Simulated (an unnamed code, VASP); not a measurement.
One calculation of Zn2N, two programs

```
Zn N
1.0
     3.52523    0.00000    0.00000
    -1.76261    3.05294    0.00000
     0.00000    0.00000    4.02596
Zn N
2 1
Direct
  0.00000 0.00000 0.99802
  0.33333 0.66667 0.49803
  0.00000 0.00000 0.49802
```

Alike in both runs: functional PBE; k mesh 6 × 6 × 4; occupations gaussian, width 0.1 eV; no spin polarisation.

The unnamed code relaxed the structure, and its values are those at the end. VASP's run is a single point on that final structure, the one shown.

|  | VASP | unnamed code |
| --- | --- | --- |
| version | VASP 6.6.1 | unnamed code |
| potentials or method | VASP PAW PBE potentials, release 64 (Zn, N) | scalar-relativistic, plane waves, PAW |
| plane-wave cutoff (eV) | 520 | 420 |
| valence electrons in the cell | 29 | 29 |

The unnamed code gave:

| Quantity | Value |
| --- | --- |
| gap on the k mesh at the Fermi level (eV) | none |
| pressure (GPa) | 0.1 |

Question: What did VASP give for the same quantities?

Answer: gap on the k mesh at the Fermi level (eV): none; pressure (GPa): 0.7.

A gap of «none» marks a metal or a gap that the smearing closes. With one functional, cell and mesh, what is left measures potentials, basis and numerics.

Caveats: the k mesh is coarse (spacing up to 0.39 Å⁻¹), so the values aren't converged.

Cost of the runs:

- unnamed code: 40 s of wall time on 1 thread of an Arm Neoverse N1, started by `dft run input.yaml --threads 1 --pin off --max-ram 2048MiB --backend cpu --events-out ev --progress --plain --runs-dir out`.

Each time is that of a single run on a host shared with other jobs, which can slow it. The unnamed code's time covers its whole relaxation, of 10 steps. The unnamed code was a development build.
